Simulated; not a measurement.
**Ga₃Te₂O: competing structures**

Computed with DFT PBE, scalar-relativistic, plane waves, PAW. All cells share a 420 eV cutoff and Γ-centred k meshes spaced at most about 0.3 Å⁻¹ (about 0.25 or finer for metals, 2π included). No spin polarisation.

Energies over the elements count from the elements' standard structures at the same level (O₂ as a molecule), with no fitted energy shifts.

All energies are static (0 K, no zero-point motion). Larger cells and other orderings weren't all tried, so the list isn't exhaustive. These runs have no spin–orbit coupling, which can matter for Te. In R-3m, Pmmm, P-6m2, P4/mmm, P6/mmm an odd number of electrons in the primitive cell allows no gap without spin; a larger cell or a magnetic state could open one. The reference form of Te is held partly by dispersion forces, which this level lacks.

Invented guesses were relaxed alike, and ends that match in structure were merged. ΔE counts from the first row. Coordination counts O or Te atoms around Ga (for each partner element, those within 1.25 times its shortest distance or 1.15 times the sum of covalent radii, where it is the nearest in units of that sum or under 1.3; the shortest distance is added where it exceeds 1.18 times the sum of covalent radii; a slash parts the counts of unlike sites). The ends were matched against large subsets of the Crystallography Open Database and the Materials Project, so a missing match doesn't prove that a structure is unreported.

| # | reached from | type and space group | atoms | Å³/atom | coordination | ΔE (meV/atom) | gap on mesh (eV) | in databases |
| --- | --- | --- | --- | --- | --- | --- | --- | --- |
| 1 | Sm2GeRu3 type (R-3m) | R-3m (No. 166) | 6 | 21.7 | Ga 2 | 0 | 0.00 | no match |
| 2 | random cell | Pmmm (No. 47) | 6 | 25.7 | Ga 4/4 from 3.1 Å | 110 | 0.00 | no match |
| 3 | La2CuSi3 type (P-6m2) | P-6m2 (No. 187) | 6 | 20.8 | Ga 6 from 3.2 Å/9 from 2.4 Å | 189 | 0.00 | no match |
| 4 | Er2Mg3Ru type (P4/mmm) | P4/mmm (No. 123) | 6 | 19.5 | Ga 2 from 4.0 Å/4 from 3.2 Å | 256 | 0.00 | no match |
| 5 | DyB2Ru3 type (P6/mmm) | P6/mmm (No. 191) | 6 | 28.9 | Ga 4 | 599 | 0.00 | no match |

The lowest: Space group R-3m (No. 166), trigonal, a = 6.529 Å, c = 10.595 Å. Ga has 2 O at 2.58 Å and 2 Te at 2.80 Å; Te is surrounded by 3 Ga at 2.80 Å and 1 Te at 2.93 Å; O is surrounded by 6 Ga at 2.58 Å. Its energy over the elements is −0.06 eV/atom. Whether it is stable depends on the other phases of the system, which aren't compared here. An observed structure of this formula, if there is one, may be missing.

```
CELL_PARAMETERS angstrom
3.26442 1.88471 3.53150
-3.26442 1.88471 3.53150
0.00000 -3.76943 3.53150
ATOMIC_POSITIONS crystal
Ga 0.00000 0.50000 0.00000
Ga 0.50000 0.00000 0.00000
Ga 0.00000 0.00000 0.50000
Te 0.63835 0.63835 0.63835
Te 0.36165 0.36165 0.36165
O 0.00000 0.00000 0.00000
```

The second: Space group Pmmm (No. 47), orthorhombic, a = 4.728 Å, b = 5.705 Å, c = 5.727 Å. Ga on a site of symmetry 2mm has 2 Ga at 2.36–2.37 Å, 4 Te at 3.09–3.10 Å and 2 O at 3.10 Å; Ga on a site of symmetry mmm has 4 Te at 2.85–2.86 Å; Te on its first site is surrounded by 2 O at 2.36 Å, 2 Ga at 2.85 Å and 4 Ga at 3.10 Å; O has 2 Te at 2.36 Å and 4 Ga at 3.10 Å; 1 more site not described. The shortest distance is 2.58 Å (Ga–O) in the first and 2.36 Å (Ga–Ga) in the second. The first holds Te–Te pairs (shortest 2.93 Å); in the second the shortest Te–Te distance is 4.04 Å. Cells relaxed within their symmetry can be saddle points. Some candidate types were left out of the draw beforehand, so a known form may be missing.
